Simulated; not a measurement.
The calculation used an electronic-structure code, DFT PBE, scalar-relativistic, plane waves, PAW. Cutoff 420 eV, Γ-centred meshes of about 0.25 Å⁻¹ or finer for metals and 0.3 Å⁻¹ for insulators (2π included), Gaussian smearing. No spin polarisation.

Temperature and zero-point effects are left out.

Two forms of Lu3Si2N3 were relaxed alike.

A.

```
Lu Si N
1.0
     3.34766    0.00000    0.00000
     0.00000    3.34766    0.00000
     0.00000    0.00000   10.61599
Lu Si N
3 2 3
Direct
  0.00000 0.00000 0.00000
  0.50000 0.50000 0.77446
  0.50000 0.50000 0.22554
  0.00000 0.50000 0.50000
  0.50000 0.00000 0.50000
  0.00000 0.00000 0.78536
  0.00000 0.00000 0.21464
  0.50000 0.50000 0.00000
```

B.

```
Lu Si N
1.0
    -1.67360    1.67360   10.90400
     1.67360   -1.67360   10.90400
     1.67360    1.67360  -10.90400
Lu Si N
3 2 3
Cartesian
  0.0000 0.0000 0.0000
  0.0000 0.0000 8.5132
  0.0000 0.0000 13.2948
  1.6736 0.0000 5.4520
  0.0000 1.6736 5.4520
  0.0000 0.0000 19.5350
  0.0000 0.0000 2.2730
  0.0000 0.0000 10.9040
```

Question: Which is lower in energy, and by how much?

Answer: A is lower, by 27 meV/atom. A has space group P4/mmm (No. 123), 14.9 Å³/atom and no gap on its mesh; B has space group I4/mmm (No. 139), 15.3 Å³/atom and no gap. Counting N atoms around Lu and Si (those within 1.25 times the shortest such distance or 1.15 times the sum of covalent radii, 1.27 where that leaves under three; the shortest distance is added where it exceeds 1.18 times the sum of covalent radii; a slash parts the counts of unlike sites), A has Lu 5/6, Si 4 from 3.5 Å and B has Lu 5/6, Si 4 from 3.6 Å. A and B both hold Si–Si nets. In A, Lu on a site of symmetry 4/mmm is surrounded by 6 N at 2.28–2.37 Å; Si has 4 Si at 2.37 Å; N on a site of symmetry 4mm has 5 Lu at 2.28–2.37 Å; 2 more sites not described. In B, Lu on a site of symmetry 4/mmm has 6 N at 2.27–2.37 Å; Si is surrounded by 4 Si at 2.37 Å; around N on a site of symmetry 4mm lie 5 Lu at 2.27–2.37 Å; 2 more sites not described. Both come from trial cells of a structure search, whose lowest cell (I4/mmm, 13.6 Å³/atom) lies 154 meV/atom below the lower of the two.

For metals, differences of a few meV/atom aren't resolved. Cells relaxed within their symmetry can be saddle points. Some types were kept out of the candidates beforehand, so the set may lack a known form.

Run times: 3 of the runs behind this (PBE cell relaxation; inputs of 8 atoms) took 2.2 to 8.6 min of wall time each, on one thread of Intel Xeon 6975P-C (Granite Rapids). Launch command: `dft run input.yaml --threads 1 --pin off --max-ram 2560MiB --backend cpu --events-out ev --progress --plain --runs-dir out`. The hosts were shared with other jobs. The program was a development build.
